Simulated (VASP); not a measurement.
Here is a VASP 6.6.1 calculation.

File INCAR:

```
PREC = Accurate
ENCUT = 520
EDIFF = 1E-6
ISMEAR = -1
SIGMA = 0.1
LREAL = F
LASPH = T
NELM = 100
ALGO = Normal
ISIF = 2
LWAVE = F
LCHARG = F
GGA = PE
NBANDS = 14
```

Contents of KPOINTS:

```
Automatic mesh
0
Gamma
  6 6 6
```

The input POSCAR:

```
CeH
1.0
    0.1101680000      2.6214680000      2.5893220000
    2.7546090000     -0.0418540000      2.7413450000
    2.7617690000      2.7806490000     -0.0490130000
Ce H
1 1
Direct
    0.0259990000      0.9291870000      0.0351160000
    0.5199970000      0.5012030000      0.4778670000
```

Potentials or basis: VASP PAW PBE potentials, release 64 (Ce, H).

Launch:

```bash
$ cat potpaw_PBE.64/Ce/POTCAR potpaw_PBE.64/H/POTCAR > POTCAR
$ mpirun -np 1 vasp_std > vasp.out
```

What does it give for the band gap on the k mesh?

None (metal or under the smearing width).

What does it give for the pressure?

-8.0 GPa.

Estimate the largest force.

0.214 eV/Å.

Stress tensor (GPa, compression positive):
```
-8.78 -1.49 -1.35
-1.49 -7.94  2.18
-1.35  2.18 -7.33
```

Caveat: without U or exact exchange the f levels are misplaced, which can close gaps and shift moments and volumes. Spin polarisation is off, so any magnetic state and its effect on volume and gap are missing.

Timing: the PBE single point behind this (2 atoms in its input) took 37 s (wall time) on one MPI rank of Intel Xeon Platinum 8559C (Emerald Rapids). The host was shared with other jobs.
